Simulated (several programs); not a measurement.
# Many methods on one cell: ZnCdTe2 (ordering on zincblende)

An ordered 4-atom cell of ZnCdTe2 on the zincblende lattice (P-4m2), relaxed with r2SCAN in the unnamed code, was computed with several methods. The symmetry is P-4m2 (No. 115, tetragonal); conventional cell a = 4.464 Å, c = 6.382 Å, 31.79 Å³ an atom. Zn has 4 Te at 2.67 Å; Te has 2 Zn at 2.67 Å and 2 Cd at 2.82 Å; Cd has 4 Te at 2.82 Å. Values at 0 K without nuclear motion; spin polarisation is off, and the phase may be a hypothetical one.

```cif
data_structure
_symmetry_space_group_name_H-M 'P-4m2'
_symmetry_Int_Tables_number 115
_cell_length_a 4.4640
_cell_length_b 4.4640
_cell_length_c 6.3820
_cell_angle_alpha 90.000
_cell_angle_beta 90.000
_cell_angle_gamma 90.000
_cell_volume 127.18
loop_
_atom_site_label
_atom_site_type_symbol
_atom_site_symmetry_multiplicity
_atom_site_Wyckoff_symbol
_atom_site_fract_x
_atom_site_fract_y
_atom_site_fract_z
_atom_site_occupancy
Zn1 Zn 1 a 0.00000 0.00000 0.00000 1
Te1 Te 2 g 0.00000 0.50000 0.22976 1
Cd1 Cd 1 c 0.50000 0.50000 0.50000 1
```

Gaps and times are for a single point on this cell; volume and bulk modulus come from each method's own relaxation or energy curve at fixed shape, which is too stiff where a cell has free coordinates or axes. Times are rough, from shared hosts (AMD EPYC 7R43 64-Core Processor; Arm Neoverse V2). A dagger marks a closed or tiny gap in a crystal that DFT finds insulating: a failure of the method or a wrong SCF state. A double dagger marks a value from a curve with shape and coordinates held. A star marks a curve whose lowest point is an end point. PM6 (MOPAC), PM7 (MOPAC), GFN1-xTB (tblite), GFN2-xTB (tblite) treat a cluster of cells at its zone centre, which samples few k points: where these miss a band edge, the gap comes out too large for that reason alone. Gaps from k meshes are read at a limited set of points (mesh, symmetry points, PBE's band edges), so each method's own least gap may be somewhat smaller. Force fields have no electrons; where one was fitted to this phase, its volume and modulus reflect the fit. xTB and the PM methods were fitted mostly to molecules, and can miss a solid's gap by electronvolts. Minimal bases can be far off for gaps. Times of the plane-wave ladder aren't listed, since it ran on unlike processors and cards. GLLB-SC's gap includes the derivative discontinuity. G0W0 is at finite bands, cutoff and mesh. d marks a direct gap, i an indirect one (no mark: not told apart), a dash a value that wasn't computed or didn't pass its checks.

| method | kind | gap (eV) | own volume (Å³/atom) | bulk modulus (GPa) | atoms computed | processor time |
| --- | --- | --- | --- | --- | --- | --- |
| CdTeZnSeHgS0.sw (LAMMPS) | force field | – | 31.05 | 48‡ | 4 | – |
| PM7 (MOPAC) | semi-empirical | 7.00 | – | – | cluster | – |
| PM6 (MOPAC) | semi-empirical | 7.40 | – | – | cluster | – |
| GFN1-xTB (tblite) | tight binding | 0.08† | – | – | cluster | – |
| light PBE (260 eV and a coarse mesh) | light plane-wave | 0.78 d | – | – | 4 | 1.6 s |
| GFN1-xTB (DFTB+) | tight binding | 1.40 d | – | – | 4 | – |
| GFN2-xTB (tblite) | tight binding | 2.07 | 35.07*‡ | 35*‡ | cluster | – |
| PBE | semilocal | 0.83 d | 32.75 | 39‡ | 4 | – |
| PBE/SZV (CP2K) | small basis | 1.32 d | 34.19‡ | 41‡ | 4 | – |
| PBE/single zeta (GPAW) | small basis | 0.85 d | – | – | 4 | – |
| r2SCAN | semilocal | 1.35 d | 31.79 | 45‡ | 4 | – |
| PBE/DZVP (CP2K) | small basis | 0.91 d | 33.24‡ | 39‡ | 4 | – |
| GLLB-SC (GPAW) | model potential | 1.49 | – | – | 4 | – |
| PBE+SOC | semilocal | 0.56 d | – | – | 4 | – |
| HSE06 | hybrid | 1.76 d | – | – | 4 | – |
| PBE0 | hybrid | 2.37 d | – | – | 4 | – |
| G0W0@HSE06 (140 eV screening cutoff) | many-body | 2.06 | – | – | 4 | – |
| G0W0@PBE (210 eV screening cutoff) | many-body | 1.47 | – | – | 4 | – |

Against HSE06 (1.76 eV) and with closed or daggered gaps left aside, the nearest gap at the points sampled is that of GLLB-SC (GPAW) (-0.27 eV) and the farthest that of PM6 (MOPAC) (+5.64 eV). HSE06 is only a yardstick of convenience, and nearness to it can be luck.

Volumes against r2SCAN's: CdTeZnSeHgS0.sw (LAMMPS) -2.3 %, PBE +3.0 %.

The two programs disagree on GFN1-xTB's gap by more than sampling explains, so neither value is safe.

Only the rows marked +SOC include spin-orbit coupling.
